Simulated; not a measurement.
# Converging the field response of a BaTiO3 (001), TiO2 faces film

Aim: a convergence study of the equivalent conductor thickness of a BaTiO3 (001), TiO2 faces film, with the cost of each setting.

Calculated with an electronic-structure code; plane-wave DFT, PBE, built-in PAW, in the first sound run; inputs show where later runs differ.

### 1. The structure

The cell holds 13 atoms: 3 Ti, 8 O and 2 Ba. Its edges and angles: a = 4.000 Å, b = 4.000 Å, c = 26.000 Å, α = 90.0°, β = 90.0°, γ = 90.0°. It derives from BaTiO3 (perovskite BaTiO3). Vacuum lies along c.

### 2. Run, setting first choice

The first choice: the default cutoff of 420 eV, a 8×8×1 mesh, 18 Å of vacuum, 0.1 V/Å and a tight threshold. Each later run changes one input against this one; other functionals and files bring their own cutoffs.

Input file input.yaml:

```yaml
crystal:
  lattice:
    - [4.0, 0.0, 0.0]
    - [0.0, 4.0, 0.0]
    - [0.0, 0.0, 26.0]
  atoms:
    - { symbol: Ti, position: [0.5, 0.5, 0.3461538462] }
    - { symbol: O, position: [0.0, 0.5, 0.3461538462] }
    - { symbol: O, position: [0.5, 0.0, 0.3461538462] }
    - { symbol: Ba, position: [0.0, 0.0, 0.4230769231] }
    - { symbol: O, position: [0.5, 0.5, 0.4230769231] }
    - { symbol: Ti, position: [0.5, 0.5, 0.5] }
    - { symbol: O, position: [0.0, 0.5, 0.5] }
    - { symbol: O, position: [0.5, 0.0, 0.5] }
    - { symbol: Ba, position: [0.0, 0.0, 0.5769230769] }
    - { symbol: O, position: [0.5, 0.5, 0.5769230769] }
    - { symbol: Ti, position: [0.5, 0.5, 0.6538461538] }
    - { symbol: O, position: [0.0, 0.5, 0.6538461538] }
    - { symbol: O, position: [0.5, 0.0, 0.6538461538] }
kpoints:
  mp_grid: { grid: [8, 8, 1] }
hamiltonian:
  xc: pbe
scf:
  occupations: { method: fixed }
  convergence: { dr2_threshold: 1.0e-10 }
efield:
  axis: 3
  dipole_correction: true
  ramp_position: 0.97
  ramp_width: 0.06
  amplitude: 0.1
output:
  write_potential: true
  write_density: true
  volumetric_format: npy
```

Run with:

```sh
$ dft run input.yaml --threads 4 --pin off --max-ram 6144MiB --backend cpu --events-out ev --progress --plain --runs-dir out
```

Numbers of over 12 decimals in the logs are rounded to 6 here.

Output:

```text
Engine: dft, x86_64-unknown-linux-gnu
Pseudopotentials: kind: paw
Pseudopotential: Ti, paw, valence charge 12, recommended cutoff 420 eV (normal), Ti.paw
Pseudopotential: O, paw, valence charge 6, recommended cutoff 420 eV (normal), O.paw
Pseudopotential: Ba, paw, valence charge 10, recommended cutoff 420 eV (normal), Ba.paw
Functional definition: PBE
  parameter kappa = 0.804
  parameter beta = 0.066725
  exchange = pbe_x(kappa = kappa, mu = beta*pi^2/3)
  correlation = pbe_c(beta = beta)
Crystal: 13 atoms, lattice volume = 416.000 Å³
Basis set: ecut = 420 eV, 8151 PW (Γ)
Bands: 65, of which v1, the nominal top of the filled ones, is band 52 counted from 1 (51 counted from 0)
Symmetry: 8 space group operations
k-points: 15 of 64
Non-local potential: Ti, projectors of the file, l = 0: 3, l = 1: 2, l = 2: 3, l = 3: 1
Non-local potential: O, projectors of the file, l = 0: 2, l = 1: 2, l = 2: 1
Non-local potential: Ba, projectors of the file, l = 0: 3, l = 1: 2, l = 2: 2, l = 3: 2
PAW form: soft (Blöchl's): semilocal exchange-correlation on the pseudo side does not see the compensation charge
PAW one-centre angular grid: Ti, 590 points (default); XC on 64 Gauss nodes
PAW one-centre angular grid: O, 110 points (default); XC on 64 Gauss nodes
PAW one-centre angular grid: Ba, 194 points (default); XC on 64 Gauss nodes
Initial density: superposition of atomic densities (neutral atoms: chi_scale 0, normalization atom, screened)
Initial wavefunctions: pseudopotential atomic-orbital guess
Functional: x = pbe(κ = 0.804, μ = 0.219515), c = pbe(β = 0.066725)
SCF iter   1: F=—  HF=-23976.107950 eV  |F-HF|=—  |Δ(HF+E_count)|=         —  Δρ=1.27e-1  dr2=8.24e1  ethr=3.10e-3  p=0.097 e·Å  D=4.20e-2 V/Å  ΔV_dip=-1.09 eV  dr2_dipole=1.79e-3  V_vac-E_F(+/−)=12.85/11.56 eV  ⟨swp⟩=6.5  Hψ=3880  notcnv=0  defer=145
efield: sawtooth ramp at fractional position 0.9700 (set: `efield.ramp_position`, or a place that a band, a saddle search or an elastic batch's reference lends), width 0.0600; the density the first Hamiltonian is built on has a dipole p = 0.097 e·Å; the dipole correction subtracts the counter field D = 4.20e-2 V/Å, which shifts the + side's vacuum level by -1.09 eV against the − side's; the planar-averaged density in the ramp window peaks in size at 9.0e-7 e/Å³
preconditioner: auto → Resta (q_TF=auto, 2.165 Å⁻¹)  ε∞=2.3  [insulator: Δε(μ)=4.726 eV  Ē_g=14.137 eV  n_scr=68 (ndim 8)  ℏωp=16.3 eV  f_vac=0.545  ε∞_Penn≈2.3  vacuum switching on, ρ_ref=1.4e-2 e/Å³]
SCF iter   2: F=—  HF=-23966.678794 eV  |F-HF|=—  |Δ(HF+E_count)|=    9.43e0  Δρ=1.75e-1  dr2=1.44e2  ethr=3.10e-3  p=0.074 e·Å  D=3.23e-2 V/Å  ΔV_dip=-0.84 eV  dr2_dipole=1.65e0  V_vac-E_F(+/−)=6.07/4.53 eV  ⟨swp⟩=4.5  Hψ=2741  notcnv=0  defer=138  κ⁻¹=1.0e0(r=1)
SCF iter   3: F=—  HF=-23958.811821 eV  |F-HF|=—  |Δ(HF+E_count)|=    7.87e0  Δρ=4.99e-2  dr2=1.55e1  ethr=3.10e-3  p=0.330 e·Å  D=1.43e-1 V/Å  ΔV_dip=-3.73 eV  dr2_dipole=3.93e-1  V_vac-E_F(+/−)=5.49/6.84 eV  ⟨swp⟩=4.1  Hψ=2550  notcnv=0  defer=132  κ⁻¹=1.3e-2(r=2)
SCF iter   4: F=—  HF=-23956.394397 eV  |F-HF|=—  |Δ(HF+E_count)|=    2.42e0  Δρ=2.96e-2  dr2=5.54e0  ethr=3.10e-3  p=0.208 e·Å  D=9.06e-2 V/Å  ΔV_dip=-2.35 eV  dr2_dipole=1.14e-1  V_vac-E_F(+/−)=5.64/5.62 eV  ⟨swp⟩=2.9  Hψ=1594  notcnv=0  defer=116  κ⁻¹=1.0e-3(r=3)
SCF iter   5: F=—  HF=-23955.452119 eV  |F-HF|=—  |Δ(HF+E_count)|=   9.42e-1  Δρ=1.18e-2  dr2=8.18e-1  ethr=3.10e-3  p=0.126 e·Å  D=5.49e-2 V/Å  ΔV_dip=-1.43 eV  dr2_dipole=2.04e-2  V_vac-E_F(+/−)=5.74/4.79 eV  ⟨swp⟩=2.3  Hψ=1267  notcnv=0  defer=116  κ⁻¹=5.0e-4(r=4)
SCF iter   6: F=—  HF=-23955.364905 eV  |F-HF|=—  |Δ(HF+E_count)|=   8.72e-2  Δρ=5.50e-3  dr2=1.25e-1  ethr=7.87e-4  p=0.066 e·Å  D=2.88e-2 V/Å  ΔV_dip=-0.75 eV  dr2_dipole=1.36e-3  V_vac-E_F(+/−)=5.62/3.99 eV  ⟨swp⟩=3.1  Hψ=2583  notcnv=0  defer=145  κ⁻¹=8.0e-5(r=5)
SCF iter   7: F=—  HF=-23955.357171 eV  |F-HF|=—  |Δ(HF+E_count)|=   7.73e-3  Δρ=2.75e-3  dr2=4.33e-2  ethr=1.20e-4  p=0.063 e·Å  D=2.74e-2 V/Å  ΔV_dip=-0.71 eV  dr2_dipole=2.94e-3  V_vac-E_F(+/−)=5.56/3.90 eV  ⟨swp⟩=2.6  Hψ=1246  notcnv=0  defer=157  κ⁻¹=4.3e-5(r=6)
SCF iter   8: F=—  HF=-23955.352418 eV  |F-HF|=—  |Δ(HF+E_count)|=   4.75e-3  Δρ=1.38e-3  dr2=1.04e-2  ethr=4.17e-5  p=0.073 e·Å  D=3.20e-2 V/Å  ΔV_dip=-0.83 eV  dr2_dipole=2.14e-4  V_vac-E_F(+/−)=5.51/3.96 eV  ⟨swp⟩=2.7  Hψ=1323  notcnv=0  defer=162  κ⁻¹=2.9e-6(r=7)
SCF iter   9: F=—  HF=-23955.351047 eV  |F-HF|=—  |Δ(HF+E_count)|=   1.37e-3  Δρ=3.71e-4  dr2=7.16e-4  ethr=9.95e-6  p=0.080 e·Å  D=3.46e-2 V/Å  ΔV_dip=-0.90 eV  dr2_dipole=9.99e-6  V_vac-E_F(+/−)=5.52/4.04 eV  ⟨swp⟩=2.7  Hψ=1452  notcnv=0  defer=164  κ⁻¹=2.3e-6(r=8)
SCF iter  10: F=—  HF=-23955.351086 eV  |F-HF|=—  |Δ(HF+E_count)|=   3.90e-5  Δρ=2.55e-4  dr2=2.76e-4  ethr=6.89e-7  p=0.080 e·Å  D=3.46e-2 V/Å  ΔV_dip=-0.90 eV  dr2_dipole=7.47e-6  V_vac-E_F(+/−)=5.52/4.04 eV  ⟨swp⟩=2.4  Hψ=1700  notcnv=0  defer=164  κ⁻¹=2.5e-7(r=8)
SCF iter  11: F=—  HF=-23955.351088 eV  |F-HF|=—  |Δ(HF+E_count)|=   2.17e-6  Δρ=1.11e-4  dr2=6.81e-5  ethr=2.66e-7  p=0.078 e·Å  D=3.40e-2 V/Å  ΔV_dip=-0.89 eV  dr2_dipole=4.03e-6  V_vac-E_F(+/−)=5.51/4.02 eV  ⟨swp⟩=2.2  Hψ=1682  notcnv=0  defer=164  κ⁻¹=6.7e-6(r=8)
SCF iter  12: F=—  HF=-23955.351095 eV  |F-HF|=—  |Δ(HF+E_count)|=   7.53e-6  Δρ=2.62e-5  dr2=2.37e-6  ethr=6.55e-8  p=0.079 e·Å  D=3.43e-2 V/Å  ΔV_dip=-0.89 eV  dr2_dipole=5.73e-9  V_vac-E_F(+/−)=5.51/4.02 eV  ⟨swp⟩=2.0  Hψ=1293  notcnv=0  defer=135  κ⁻¹=1.8e-6(r=8)
SCF iter  13: F=—  HF=-23955.351335 eV  |F-HF|=—  |Δ(HF+E_count)|=   2.39e-4  Δρ=1.22e-5  dr2=6.03e-7  ethr=2.27e-9  p=0.079 e·Å  D=3.43e-2 V/Å  ΔV_dip=-0.89 eV  dr2_dipole=6.20e-9  V_vac-E_F(+/−)=5.51/4.02 eV  ⟨swp⟩=2.1  Hψ=1720  notcnv=0  defer=133  κ⁻¹=2.5e-7(r=8)
SCF iter  14: F=—  HF=-23955.351335 eV  |F-HF|=—  |Δ(HF+E_count)|=   5.94e-8  Δρ=4.08e-6  dr2=4.33e-8  ethr=5.80e-10  p=0.079 e·Å  D=3.43e-2 V/Å  ΔV_dip=-0.89 eV  dr2_dipole=2.98e-12  V_vac-E_F(+/−)=5.51/4.02 eV  ⟨swp⟩=2.0  Hψ=1197  notcnv=0  defer=133  κ⁻¹=1.5e-6(r=8)
SCF iter  15: F=—  HF=-23955.351335 eV  |F-HF|=—  |Δ(HF+E_count)|=   2.34e-8  Δρ=1.80e-6  dr2=7.92e-9  ethr=4.16e-11  p=0.079 e·Å  D=3.43e-2 V/Å  ΔV_dip=-0.89 eV  dr2_dipole=2.64e-11  V_vac-E_F(+/−)=5.51/4.02 eV  ⟨swp⟩=2.0  Hψ=1476  notcnv=0  defer=133  κ⁻¹=6.1e-7(r=8)
SCF iter  16: F=—  HF=-23955.351335 eV  |F-HF|=—  |Δ(HF+E_count)|=   4.71e-9  Δρ=5.35e-7  dr2=9.14e-10  ethr=7.62e-12  p=0.079 e·Å  D=3.43e-2 V/Å  ΔV_dip=-0.89 eV  dr2_dipole=8.03e-12  V_vac-E_F(+/−)=5.51/4.02 eV  ⟨swp⟩=2.1  Hψ=1429  notcnv=0  defer=133  κ⁻¹=2.2e-7(r=8)
SCF iter  17: F=—  HF=-23955.351335 eV  |F-HF|=—  |Δ(HF+E_count)|=  4.91e-10  Δρ=3.58e-7  dr2=4.72e-10  ethr=1.00e-12  p=0.079 e·Å  D=3.43e-2 V/Å  ΔV_dip=-0.89 eV  dr2_dipole=1.60e-12  V_vac-E_F(+/−)=5.51/4.02 eV  ⟨swp⟩=2.1  Hψ=1472  notcnv=0  defer=133  κ⁻¹=4.9e-7(r=8)
SCF iter  18: F=-23955.351335 eV  HF=-23955.351335 eV  |F-HF|=3.64e-12  |Δ(HF+E_count)|=  4.73e-11  Δρ=1.26e-7  dr2=7.67e-11  ethr=1.00e-12  p=0.079 e·Å  D=3.43e-2 V/Å  ΔV_dip=-0.89 eV  dr2_dipole=8.24e-13  V_vac-E_F(+/−)=5.51/4.02 eV  ⟨swp⟩=15.2  Hψ=5239  notcnv=0
SCF 1 converged in 18 iterations: F = -23955.351335 eV  dr2 = 7.67e-11
  greatest PAW one-centre occupation: 0.999 electrons in one spin orbital (limit 2), on the Ti atom at site 5 (counted from 0), in its partial waves of l = 0
WARN: The output density's exchange-correlation potential varies sharply where the density is thin. Do not read a vacuum level from v_tot or v_xc, or from such a field of the output density. On a cell that repeats whose density bears no net charge and no dipole along the vacuum's axis use v_es (v_loc + v_h of the components); under efield.dipole_correction with no amplitude use v_es + v_field, which holds any externa [...]
SCF converged after 18 iterations
Stability not checked: this state was not tested for a lower state beside it, because the mixer in use, unlike msr1, does not test its closes by its own steps (another_mixer; see scf.mixing.algorithm and scf.lower_state_search)
Free energy (F): -23955.351335 eV
Harris-Foulkes:  -23955.351335 eV  (|F-HF|=3.64e-12)
Internal energy: -23955.351335 eV  (E = F + TS)
E sigma→0 (E₀):  -23955.351335 eV
Fermi energy:    1.138172 eV
Dipole field:    D = 0.034329 V/Å  (p = 0.078920 e·Å, saw-weighted, corrected)
Work function:   not extracted (applied field tilts the vacuum); planar V_es + V_field profile in the machine report
Levels:          The Fermi level and band energies are counted from a zero that moves with the ramp; work functions are not
--- Per-component energies (eV) ---
  E_band       = -1460.574209
  E_kinetic    = 2547.192845
  E_local      = -103205.122872  (includes V_loc(G=0)·N_el)
  E_nonlocal   = 506.547182
  E_hartree    = 50470.871656
  E_xc         = -1224.120318
  E_vxc        = -1397.108289  (∫ρ·V_xc dr)
  E_paw        = -14848.433200  (= ΣΔE_a)
  E_vpaw       = -853.840935  (= ΣTr[D̂ρ^β])
  E_aug_tail   = 0.019808  (compensation charges beyond the density's cutoff)
  E_efield     = -0.006537  (sawtooth field / dipole correction)
  E_vefield    = -0.005183  (∫n·V_field dr)
  E_ewald      = 41797.700102
  E_smearing   = -0.000000  (= −TS)
  E_closure    = 0.000000  (closes the sum)
  Σ components = -23955.351335   (vs F -23955.351335, Δ=0.00e0)
--- Band table (eV; the first three rows and the last of 15) ---
  k-point 0: bands = [... 48 lower, 0.3697, 0.3697, 0.4914, 0.4914, 2.0625, 2.1216, 2.1216, 2.4084, ... 9 higher]
  k-point 1: bands = [... 48 lower, 0.1216, 0.1471, 0.2372, 0.2714, 2.1299, 2.3618, 2.4064, 2.6726, ... 9 higher]
  k-point 2: bands = [... 48 lower, -0.2163, -0.1355, -0.1158, -0.0196, 2.1580, 2.6756, 2.9904, 2.9947, ... 9 higher]
  k-point 14: bands = [... 48 lower, 0.0877, 0.2271, 1.0198, 1.1382, 3.8199, 3.8199, 3.8311, 4.0234, ... 9 higher]
```

Elapsed: 6.7 s, on 4 threads of AMD EPYC 9R45, shared host; peak memory 1.2 GiB.

This step gave:

```
gap on the k-mesh                       : 0.9243 eV
dipole along the normal                 : 0.07892 e·Å
equivalent conductor thickness p/(ε₀AE) : 8.925 Å
```

Running mean over 4.0 Å of the planar mean, with the applied field; the ramp of the sawtooth is left out. Electron's electrostatic potential energy less the highest filled level against z:

z (Å), electron's electrostatic potential energy less the highest filled level (eV) and a bar from the least value:
```
      3.5       4.30 ###########################
      4.0       4.34 ###########################
      4.5       4.39 ###########################
      5.0       4.44 ############################
      5.5       4.46 ############################
      6.0       4.41 ############################
      6.5       3.94 ##########################
      7.0       2.40 ######################
      7.5       0.80 ##################
      8.0       0.04 ###############
      8.5      -0.87 #############
      9.0      -2.51 ########
      9.5      -4.14 ####
     10.0      -4.98 ##
     10.5      -5.29 #
     11.0      -5.44 
     11.5      -5.52 
     12.0      -5.56 
     12.5      -5.57 
     13.0      -5.57 
     13.5      -5.56 
     14.0      -5.53 
     14.5      -5.48 
     15.0      -5.38 #
     15.5      -5.22 #
     16.0      -4.89 ##
     16.5      -4.03 ####
     17.0      -2.37 #########
     17.5      -0.69 #############
     18.0       0.26 ################
     18.5       1.07 ##################
     19.0       2.75 #######################
     19.5       4.37 ###########################
     20.0       4.92 #############################
     20.5       5.07 #############################
     21.0       5.15 ##############################
     21.5       5.20 ##############################
     22.0       5.25 ##############################
     22.5       5.30 ##############################
```

The dipole corresponds to a conductor 8.925 Å thick.

### 3. Run, box 26 Å

Changes to input.yaml since step 2:

```diff
@@ -32,2 +32,4 @@
   amplitude: 0.1
+basis:
+  ecutwfc: "250 eV"
 output:
```

Output:

```text
Warning: basis.ecutwfc = 250 eV is below the records' recommended 420 eV, and the density's cutoff is lower with it unless basis.ecutrho_ratio is high enough to keep the records' density cutoff: compare with a run at a higher cutoff
[...]
k-point 0: bands = [... 48 lower, 0.2784, 0.2784, 0.4107, 0.4107, 1.9619, 2.0206, 2.0206, 2.3124, ... 9 higher]
  k-point 1: bands = [... 48 lower, 0.0672, 0.0778, 0.1918, 0.1955, 2.0551, 2.2952, 2.3490, 2.6109, ... 9 higher]
  k-point 2: bands = [... 48 lower, -0.2718, -0.2070, -0.1660, -0.0486, 2.0760, 2.6170, 2.9495, 2.9499, ... 9 higher]
  k-point 14: bands = [... 48 lower, -0.0139, 0.1207, 0.9152, 1.0319, 3.7520, 3.7881, 3.7881, 3.9250, ... 9 higher]
[key lines of the parts left out:]
SCF converged after 18 iterations
Free energy (F): -23937.848947 eV
Fermi energy:    1.031891 eV
Dipole field:    D = 0.034404 V/Å  (p = 0.079094 e·Å, saw-weighted, corrected)
```

The job ended after 2.9 s (4 threads; peak memory 0.73 GiB).

The dipole corresponds to a conductor 8.945 Å thick, +0.22 % from the first choice, at 0.43 times its CPU time.

### 4. Run, box 26 Å (run 2)

Changes to input.yaml since step 3:

```diff
@@ -33,3 +33,3 @@
 basis:
-  ecutwfc: "250 eV"
+  ecutwfc: "330 eV"
 output:
```

Output:

```text
[...]
Crystal: 13 atoms, lattice volume = 416.000 Å³
Basis set: ecut = 330 eV, 5633 PW (Γ)
Bands: 65, of which v1, the nominal top of the filled ones, is band 52 counted from 1 (51 counted from 0)
Symmetry: 8 space group operations
k-points: 15 of 64
[...]
k-point 0: bands = [... 48 lower, 0.3706, 0.3706, 0.4934, 0.4934, 2.0485, 2.1086, 2.1086, 2.3970, ... 9 higher]
  k-point 1: bands = [... 48 lower, 0.1216, 0.1470, 0.2372, 0.2718, 2.1172, 2.3504, 2.3936, 2.6618, ... 9 higher]
  k-point 2: bands = [... 48 lower, -0.2238, -0.1396, -0.1179, -0.0232, 2.1454, 2.6650, 2.9790, 2.9834, ... 9 higher]
  k-point 14: bands = [... 48 lower, 0.0821, 0.2229, 1.0172, 1.1355, 3.8061, 3.8061, 3.8149, 4.0117, ... 9 higher]
[key lines of the parts left out:]
SCF converged after 18 iterations
Free energy (F): -23953.784714 eV
Fermi energy:    1.135504 eV
Dipole field:    D = 0.034345 V/Å  (p = 0.078957 e·Å, saw-weighted, corrected)
```

Run time: 4.4 s. Hardware: 4 threads; peak memory 0.91 GiB.

The dipole corresponds to a conductor 8.930 Å thick, +0.05 % from the first choice, at 0.65 times its CPU time.

### 5. Run, box 26 Å (run 3)

Changes to input.yaml since step 4:

```diff
@@ -33,3 +33,3 @@
 basis:
-  ecutwfc: "330 eV"
+  ecutwfc: "600 eV"
 output:
```

Output:

```text
[...]
Crystal: 13 atoms, lattice volume = 416.000 Å³
Basis set: ecut = 600 eV, 13791 PW (Γ)
Bands: 65, of which v1, the nominal top of the filled ones, is band 52 counted from 1 (51 counted from 0)
Symmetry: 8 space group operations
k-points: 15 of 64
[...]
k-point 0: bands = [... 48 lower, 0.3703, 0.3703, 0.4919, 0.4919, 2.0625, 2.1217, 2.1217, 2.4085, ... 9 higher]
  k-point 1: bands = [... 48 lower, 0.1218, 0.1475, 0.2374, 0.2718, 2.1300, 2.3618, 2.4064, 2.6728, ... 9 higher]
  k-point 2: bands = [... 48 lower, -0.2164, -0.1355, -0.1155, -0.0197, 2.1581, 2.6757, 2.9904, 2.9947, ... 9 higher]
  k-point 14: bands = [... 48 lower, 0.0879, 0.2270, 1.0197, 1.1380, 3.8199, 3.8199, 3.8312, 4.0235, ... 9 higher]
[key lines of the parts left out:]
SCF converged after 19 iterations
Free energy (F): -23955.401026 eV
Fermi energy:    1.138026 eV
Dipole field:    D = 0.034328 V/Å  (p = 0.078919 e·Å, saw-weighted, corrected)
```

The job ended after 11 s (4 threads; peak memory 1.7 GiB).

The dipole corresponds to a conductor 8.925 Å thick, -0.00 % from the first choice, at 1.7 times its CPU time.

(Continued in part 2 of 3.)

[Logs are printed without paths, hosts, clocks, repeated set-up lines and the standing remarks that a program may print on its own settings, such as how far it seeks lower states.]

[Hosts, paths, dates, database ids (printed as entryN), source tags and the programs' standing remarks are cut or masked in the printed files.]

[Maps of the electrostatic potential energy from the program leave out the sawtooth potential of an applied field or a dipole correction, so their vacuum need not be flat; planar profiles and work functions include it.]
